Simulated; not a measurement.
Two states of AlFeNF₅

```yaml
crystal:
  lattice:
    - [-0.00962, 0.00604, 3.69849]
    - [3.89465, -3.23784, 1.83393]
    - [3.91334, 3.24870, -1.85403]
  atoms:
    - { symbol: Fe, position: [0.02328, 0.00165, 0.00758] }
    - { symbol: Al, position: [0.96999, 0.48978, 0.51516] }
    - { symbol: F, position: [0.01927, 0.73220, 0.72958] }
    - { symbol: F, position: [0.01213, 0.25770, 0.29589] }
    - { symbol: F, position: [0.48536, 0.48394, 0.47509] }
    - { symbol: F, position: [0.69981, 0.80344, 0.20913] }
    - { symbol: F, position: [0.29092, 0.23069, 0.79686] }
    - { symbol: N, position: [0.56512, 0.58320, 0.96766] }
```

Single point with PBE. Cutoff 420 eV, PAW datasets, 6×4×4 (shifted by 0.5, 0.5, 0 steps) k mesh, gaussian filling (width 0.0116 eV). The cell carries a charge of -1 e on a uniform background.

State A: no moments (no spin polarisation). State B: Fe1 up, N8 up (collinear spin).

Task: Which state is lower, and how do they differ?

Result: State B is lower by 283.4 meV an atom at zero smearing.

| state | free energy (meV/atom) | largest moment in a small sphere (μB) | net moment (μB/cell) | gap on mesh (eV) | pressure (GPa) | largest force (eV/Å) |
| --- | --- | --- | --- | --- | --- | --- |
| A | 283.3 | 0.00 | 0.00 | metal | n/a | 3.67 |
| B | 0.0 | 2.99 | 6.00 | 0.21 | n/a | 5.52 |

Origin: a cell with a point defect, so it need not be a known compound. Caveats: an odd or shifted mesh can miss the band edges, so this level's true gap may be smaller; atoms or cell far from equilibrium; charged cell with a uniform background; gaps of Fe, Co and Ni magnets come out low on these datasets; the Fermi level lies in a narrow band between gaps, which spin or distortion may split; the k mesh is coarse if the cell is a metal.

Timing: of two timed runs behind this (inputs of 8 atoms), the shorter took 20 s of wall time and the longer 1.9 min, on one thread (processor not recorded). The program was a development build.
